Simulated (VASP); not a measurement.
# Sc (an interface model) in VASP: notebook

One crystal, Sc (an interface model), is run at these levels: PBE; tasks: relaxation of the atoms, single point.

Everything below comes from runs of VASP 6.6.1. Logs are shortened: lines on timing, memory, paths and dates and some standing lists are left out, and cuts for length are marked.

### 1 The structure

The cell holds a interface, 8 atoms: a = 3.319 Å, b = 3.319 Å, c = 20.662 Å, α = 90.00°, β = 90.00°, γ = 120.00°.

The cell was built by a generator and needn't be a form met in nature.

### 2 Relaxation of the atoms, PBE

Input file INCAR:

```
PREC = Accurate
ENCUT = 520
EDIFF = 1E-6
ISMEAR = 1
SIGMA = 0.1
LREAL = F
LASPH = T
NELM = 120
ALGO = Normal
ISIF = 2
LWAVE = F
LCHARG = F
GGA = PE
IBRION = 2
NSW = 90
EDIFFG = -0.01
KPAR = 2
```

Input file KPOINTS:

```
Automatic mesh
0
Gamma
  16 16 4
```

Input file POSCAR:

```
Sc
1.0
    3.3185146300      0.0000000000      0.0000000000
   -1.6592573100      2.8739180000      0.0000000000
    0.0000000000      0.0000000000     20.6620666200
Sc
8
Direct
    0.0000000000      0.0000000000      0.0000000000
    0.3333330000      0.6666670000      0.1250000000
    0.0000000000      0.0000000000      0.2500000000
    0.3333330000      0.6666670000      0.3750000000
    0.6666670000      0.3333330000      0.5000000000
    0.3333330000      0.6666670000      0.6250000000
    0.6666670000      0.3333330000      0.7500000000
    0.3333330000      0.6666670000      0.8750000000
```

Potentials or basis: VASP PAW PBE potentials, release 64 (Sc_sv).

Launch:

```console
$ cat potpaw_PBE.64/Sc_sv/POTCAR > POTCAR
$ mpirun -np 2 vasp_std > vasp.out
```

OUTCAR:

```text
PREC = Accurate
   ENCUT = 520
   EDIFF = 1E-6
   ISMEAR = 1
   LREAL = F
   LASPH = T
   NELM = 120
   ISIF = 2
   GGA = PE
   IBRION = 2
   NSW = 90
   EDIFFG = -0.01

 ion  position               nearest neighbor table
   1  0.000  0.000  0.000-   2 3.22   8 3.22   2 3.22   8 3.22   2 3.22   8 3.22
   2  0.333  0.667  0.125-   1 3.22   3 3.22   1 3.22   3 3.22   1 3.22   3 3.22
   3  0.000  0.000  0.250-   2 3.22   4 3.22   2 3.22   4 3.22   2 3.22   4 3.22
   4  0.333  0.667  0.375-   3 3.22   5 3.22   5 3.22   3 3.22   3 3.22   5 3.22
   5  0.667  0.333  0.500-   4 3.22   6 3.22   4 3.22   6 3.22   4 3.22   6 3.22
   6  0.333  0.667  0.625-   5 3.22   7 3.22   5 3.22   7 3.22   5 3.22   7 3.22
   7  0.667  0.333  0.750-   6 3.22   8 3.22   6 3.22   8 3.22   6 3.22   8 3.22
   8  0.333  0.667  0.875-   1 3.22   7 3.22   7 3.22   1 3.22   1 3.22   7 3.22

  LATTYP: Found a hexagonal cell.
 ALAT       =     3.3185146300
 C/A-ratio  =     6.2262996924

  Lattice vectors:

 A1 = (   3.3185146300,   0.0000000000,   0.0000000000)
 A2 = (  -1.6592573100,   2.8739180000,   0.0000000000)
 A3 = (   0.0000000000,   0.0000000000,  20.6620666200)

Analysis of symmetry for initial positions (statically):
=====================================================================
 Subroutine PRICEL returns:
 Original cell was already a primitive cell.

 Routine SETGRP: Setting up the symmetry group for a
 hexagonal supercell.

 Subroutine GETGRP returns: Found 24 space group operations
 (whereof  6 operations were pure point group operations)
 out of a pool of 24 trial point group operations.

The static configuration has the point symmetry C_3v.
 The point group associated with its full space group is D_6h.

Analysis of symmetry for dynamics (positions and initial velocities):
=====================================================================
 Subroutine PRICEL returns:
 Original cell was already a primitive cell.

 Routine SETGRP: Setting up the symmetry group for a
 hexagonal supercell.

 Subroutine GETGRP returns: Found 24 space group operations
 (whereof  6 operations were pure point group operations)
 out of a pool of 24 trial point group operations.

The dynamic configuration has the point symmetry C_3v.
 The point group associated with its full space group is D_6h.

 Subroutine INISYM returns: Found 24 space group operations
 (whereof  6 operations are pure point group operations),
 and found     1 'primitive' translations

----------------------------------------------------------------------------------------

                                     Primitive cell

  volume of cell :     197.0570

  direct lattice vectors                    reciprocal lattice vectors
     3.318514630  0.000000000  0.000000000     0.301339639  0.173978519  0.000000000
    -1.659257310  2.873918000  0.000000000     0.000000000  0.347957040  0.000000000
     0.000000000  0.000000000 20.662066620     0.000000000  0.000000000  0.048397869

  length of vectors
     3.318514630  3.318514651 20.662066620     0.347957042  0.347957040  0.048397869

  position of ions in fractional coordinates (direct lattice)
     0.000000000  0.000000000  0.000000000
     0.333333000  0.666667000  0.125000000
     0.000000000  0.000000000  0.250000000
     0.333333000  0.666667000  0.375000000
     0.666667000  0.333333000  0.500000000
     0.333333000  0.666667000  0.625000000
     0.666667000  0.333333000  0.750000000
     0.333333000  0.666667000  0.875000000

  ion indices of the primitive-cell ions
   primitive index   ion index
                 1           1
                 2           2
                 3           3
                 4           4
                 5           5
                 6           6
                 7           7
                 8           8

----------------------------------------------------------------------------------------

 KPOINTS: Automatic mesh

Automatic generation of k-mesh.
 Grid dimensions read from file:
 generate k-points for:   16   16    4

 Generating k-lattice:

  Cartesian coordinates                     Fractional coordinates (reciprocal lattice)
     0.018833727  0.010873657  0.000000000     0.062500000  0.000000000  0.000000000
     0.000000000  0.021747315  0.000000000     0.000000000  0.062500000  0.000000000
     0.000000000  0.000000000  0.012099467     0.000000000  0.000000000  0.250000000

  Length of vectors
     0.021747315  0.021747315  0.012099467

  Shift w.r.t. Gamma in fractional coordinates (k-lattice)
     0.000000000  0.000000000  0.000000000

 Subroutine IBZKPT returns following result:
 ===========================================

 Found     90 irreducible k-points:

 Following reciprocal coordinates:
            Coordinates               Weight
  0.000000  0.000000  0.000000      1.000000
  0.062500  0.000000  0.000000      6.000000
  0.125000  0.000000  0.000000      6.000000
  0.187500  0.000000  0.000000      6.000000
  0.250000  0.000000  0.000000      6.000000
  0.312500  0.000000  0.000000      6.000000
[... 16 lines left out ...]
  0.187500  0.187500  0.000000      6.000000
  0.250000  0.187500  0.000000     12.000000
 [... further k-points ...]
   k-points           NKPTS =     90   k-points in BZ     NKDIM =     90   number of bands    NBANDS=     52
   number of dos      NEDOS =    301   number of ions     NIONS =      8
   total plane-waves  NPLWV = 125440
   dimension x,y,z NGX =    28 NGY =   28 NGZ =  160
   dimension x,y,z NGXF=    56 NGYF=   56 NGZF=  320
   ions per type =               8
   NGX,Y,Z   is equivalent  to a cutoff of  14.03, 14.03, 12.87 a.u.
   NGXF,Y,Z  is equivalent  to a cutoff of  28.05, 28.05, 25.75 a.u.
 SYSTEM =  unknown system
   PREC   = accura    normal or accurate (medium, high low for compatibility)
   ISTART =      0    job   : 0-new  1-cont  2-samecut
   ICHARG =      2    charge: 1-file 2-atom 10-const
   ISPIN  =      1    spin polarized calculation?
   LNONCOLLINEAR =      F non collinear calculations
   LSORBIT =      F    spin-orbit coupling
   LASPH  =      T    aspherical Exc in radial PAW
   ENCUT  =  520.0 eV  38.22 Ry    6.18 a.u.   6.17  6.17 38.42*2*pi/ulx,y,z
   NELM   =    120;   NELMIN=  2; NELMDL= -5     # of ELM steps
   EDIFF  = 0.1E-05   stopping-criterion for ELM
   LREAL  =      F    real-space projection
   EDIFFG = -.1E-01   stopping-criterion for IOM
   NSW    =     90    number of steps for IOM
   IBRION =      2    ionic relax: 0-MD 1-quasi-New 2-CG
   NFREE  =      1    steps in history (QN), initial steepest desc. (CG)
   ISIF   =      2    stress and relaxation
   ISYM   =      2    0-nonsym 1-usesym 2-fastsym
   POTIM  = 0.5000    time-step for ionic-motion
   TEBEG  =    0.0;   TEEND  =   0.0 temperature during run
   PSTRESS=    0.0 pullay stress
   NELECT =      88.0000    total number of electrons
   NUPDOWN=      -1.0000    fix difference up-down
   EMIN   =  10.00;   EMAX   =-10.00  energy-range for DOS
   EFERMI =   0.00;   METHOD = LEGACY
   ISMEAR =     1;   SIGMA  =   0.10  broadening in eV -4-tet -1-fermi 0-gaus
   EFERMI_NEDOS =   21; number of points for ismear=-14 and -15
   IALGO  =     38    algorithm
   IMIX   =      4    mixing-type and parameters
     AMIX     =   0.40;   BMIX     =  1.00
     AMIX_MAG =   1.60;   BMIX_MAG =  1.00
  volume/ion in A,a.u.               =      24.63       166.23
  Fermi-wavevector in a.u.,A,eV,Ry     =   1.251330  2.364670 21.304358  1.565826
  Thomas-Fermi vector in A             =   2.385282
   LORBIT       =      0    0 simple, 1 ext, 2 COOP (PROOUT), +10 PAW based schemes
   GGA     = PE    functional components
   LHFCALC =     F    Hartree Fock is set to
   AEXX    =    0.0000 exact exchange contribution
   IVDW    =     0    specifies the selected vdW correction
   LEPSILON=     F    determine dielectric tensor
   LRPA    =     F    only Hartree local field effects (RPA)
 conjugate gradient relaxation of ions
 non-spin polarized calculation
 Methfessel and Paxton  Order N= 1 SIGMA  =   0.10
  energy-cutoff  :      520.00
  volume of cell :      197.06
 maximum number of plane-waves:      5344
 NGX is ok and might be reduce to    28
   NGX = 13   NGY = 13   NGZ = 77

--------------------------------------- Ionic step        1  -------------------------------------------

 number of electron      87.9999985 magnetization

 Free energy of the ion-electron system (eV)
  ---------------------------------------------------
  ext. energy  EPLUGINS =         0.00000000
  ---------------------------------------------------
  free energy    TOTEN  =       -49.89009532 eV

  energy without entropy =      -49.88837244  energy(sigma->0) =      -49.88952103

------------------------ aborting loop because EDIFF is reached ----------------------------------------

  FORCE on cell =-STRESS in cart. coord.  units (eV):
  Direction    XX          YY          ZZ          XY          YZ          ZX
  --------------------------------------------------------------------------------------
  -------------------------------------------------------------------------------------
  Total       -0.2912079     -0.2912079      0.5542996     -0.0000000      0.0000000      0.0000000
  in kB       -2.3676741     -2.3676741      4.5067477     -0.0000000      0.0000000      0.0000000
  external PRESSURE =      -0.0762002 kB  Pullay stress =       0.0000000 kB
[... 111 lines left out ...]
  energy  without entropy=      -49.8921217644  energy(sigma->0) =      -49.89322841

--------------------------------------- Ionic step        4  -------------------------------------------

 number of electron      87.9999995 magnetization

 Free energy of the ion-electron system (eV)
  ---------------------------------------------------
  ext. energy  EPLUGINS =         0.00000000
  ---------------------------------------------------
  free energy    TOTEN  =       -49.89383797 eV

  energy without entropy =      -49.89218711  energy(sigma->0) =      -49.89328769

 E-fermi :   3.6969     XC(G=0):  -9.8788

 val. band max:        3.6960531241   @ k =   0.4375   0.1250   0.2500
 cond. band min:       3.6982240751   @ k =   0.4375   0.0000   0.0000
 fundamental gap:      0.0021709510
 Fermi energy:         3.6968775818

 k-point     1 :       0.0000    0.0000    0.0000
  band No.  band energies     occupation
      1     -45.7490      2.00000
      2     -45.7479      2.00000
      3     -45.7039      2.00000
      4     -45.6932      2.00000
      5     -45.6931      2.00000
      6     -45.6828      2.00000
[... 1309 lines left out ...]
     51       4.6899     -0.00000
     52       4.7449     -0.00000

 [... further k-points ...]

------------------------ aborting loop because EDIFF is reached ----------------------------------------

  FORCE on cell =-STRESS in cart. coord.  units (eV):
  Direction    XX          YY          ZZ          XY          YZ          ZX
  --------------------------------------------------------------------------------------
  -------------------------------------------------------------------------------------
  Total       -0.2805341     -0.2805341      0.5697091     -0.0000000      0.0000000      0.0000000
  in kB       -2.2808898     -2.2808899      4.6320355     -0.0000000      0.0000000      0.0000000
  external PRESSURE =       0.0234186 kB  Pullay stress =       0.0000000 kB
[... 23 lines left out ...]
  FREE ENERGIE OF THE ION-ELECTRON SYSTEM (eV)
  ---------------------------------------------------
  free  energy   TOTEN  =       -49.8938379723 eV

  energy  without entropy=      -49.8921871124  energy(sigma->0) =      -49.89328769

 reached required accuracy - stopping structural energy minimisation
```

Wall time 18 min (2 MPI ranks of AMD EPYC 9R45 (Zen 5), shared host); peak memory 0.76 GiB.

Results:

```
Free energy               : -49.8938 eV
Energy gained by relaxing : 0.5 meV/atom
Ionic steps               : 4
Pressure after relaxing   : 0.0 GPa
Band gap on the k mesh    : none (metal or under the smearing width)
```

Step by step:
| step | energy change (eV) | largest force (eV/Å) | pressure (GPa) |
| --- | --- | --- | --- |
| 1 | 0.0000 | 0.0938 | -0.01 |
| 2 | -0.0015 | 0.0700 | -0.01 |
| 3 | -0.0037 | 0.0107 | 0.00 |
| 4 | -0.0037 | 0.0011 | 0.00 |

Final structure:
```xyz
8
Lattice="3.3185 0.0000 0.0000 -1.6593 2.8739 0.0000 0.0000 0.0000 20.6621" Properties=species:S:1:pos:R:3 pbc="T T T"
Sc    3.3185    0.0000    0.0202
Sc    0.0000    1.9159    2.5828
Sc    3.3185    0.0000    5.1453
Sc    0.0000    1.9159    7.7483
Sc    1.6593    0.9580   10.3513
Sc    0.0000    1.9159   12.9138
Sc    1.6593    0.9580   15.4763
Sc    0.0000    1.9159   18.0793
```

(Continued in part 2 of 2.)
